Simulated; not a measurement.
## Calculated coordination and Ti-49 quadrupole coupling for Ti6Ge5

Cell: a diffraction structure from the COD, ions relaxed with PBE at fixed cell.

Space group Ibam (No. 72); a = 7.9540, b = 16.9150, c = 5.2330 Å.

```
site  Wyckoff  site symmetry       x       y       z
 Ti1       8j            ..m  0.1126  0.1417  0.0000
 Ti5       8j            ..m  0.2423  0.4369  0.0000
 Ti9       8g            .2.  0.5000  0.8085  0.2500
Ge13       8j            ..m  0.2992  0.2889  0.0000
Ge17       8j            ..m  0.4025  0.0679  0.0000
Ge21       4a            222  0.0000  0.0000  0.7500
```

One atom of each set is listed; the run and its k-mesh use a cell of 22 atoms with edges of 9.71, 9.71, 9.71 Å.

Level of theory: DFT, r2SCAN, plane waves and PAW, scalar-relativistic, 500 eV cutoff, Γ-centred 8×8×8 k-points, Fermi–Dirac smearing 0.05 eV.

Q(Ti-49) = 247.0 mb.

Problem. Rank these Ti sites by |C_Q|, smallest first.
A. Ti1: 7 Ge at 2.62–2.95 Å; also 7 Ti at 3.15–3.24 Å
B. Ti9: 6 Ge at 2.59–2.74 Å, 2 Ti at 2.62 Å
C. Ti5: 7 Ge at 2.50–2.86 Å; also 4 Ti at 3.15–3.18 Å

Solution. A (12.1 MHz, η = 0.58), C (14.3 MHz, η = 0.66), B (18.0 MHz, η = 0.91).

With no gap above 0.1 eV, as in a metal, the gradients converge slowly in k; expect changes of a tenth or more on a denser mesh.

The run behind this (22 atoms in its input) took 4.8 min on 4 threads of Arm Neoverse V2, with a peak memory of 5.9 GiB. Command: `dft run input.yaml --threads 4 --pin off --max-ram 8192MiB --backend cpu --events-out ev --progress --plain --runs-dir out`. The host was shared, and the program was a development build.
